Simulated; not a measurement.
Structure types of VN were relaxed at one common pressure (all-electron LAPW under PBE, scalar-relativistic, no spin polarisation, zero temperature). They take these volumes:

```tsv
type	space group	V (Å³/atom)
rocksalt	Fm-3m	8.11
CsCl	Pm-3m	7.64
WC	P-6m2	8.02
NiAs	P6_3/mmc	8.08
zincblende	F-43m	9.88
```

Problem. At about which pressure, and is the densest type also the lowest in enthalpy?

Solution. 27 GPa. The densest is CsCl, and it is 621 meV/atom above WC: its gain in pV doesn't pay for its higher energy here.

Time and hardware: 5 timed runs behind this (inputs of 2 to 4 atoms) needed 40 s to 2 min of wall time each (median 58 s), on one thread of AMD EPYC 7R43 (Zen 3). The hosts were shared with other jobs. The program was a development build.
